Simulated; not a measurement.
Input of a run:

The input input.yaml:

```yaml
crystal:
  lattice:
    - [3.66317621, 0.0, 0.0]
    - [0.0, 3.66317621, 0.0]
    - [0.0, 0.0, 3.66317621]
  atoms:
    - { symbol: Sn, position: [0.0, 0.0, 0.0] }
    - { symbol: S, position: [0.5, 0.5, 0.5] }
hamiltonian:
  xc: pbe
  pseudopotentials: { kind: paw }
kpoints:
  mp_grid: { grid: [7, 7, 7] }
scf:
  occupations: { method: gaussian, width: 0.016 }
output:
  forces: true
  stress: true
  eigenvalues: true
```

Potentials or basis: built-in PAW.

Run with:

```console
$ dft run input.yaml --threads 2 --pin off --max-ram 5632MiB --backend cpu --events-out ev --progress --plain --runs-dir out
```

Question: Estimate the pressure.

Answer: -4.6 GPa.

Question: Estimate the band gap on the k mesh.

Answer: None (metal or under the smearing width).

Cost: the PBE single point behind this (2 atoms in its input) needed 0.64 s (wall time) on 2 threads of Arm Neoverse V1, with a peak memory of 0.28 GiB. The host was shared with other jobs. The program was a development build.
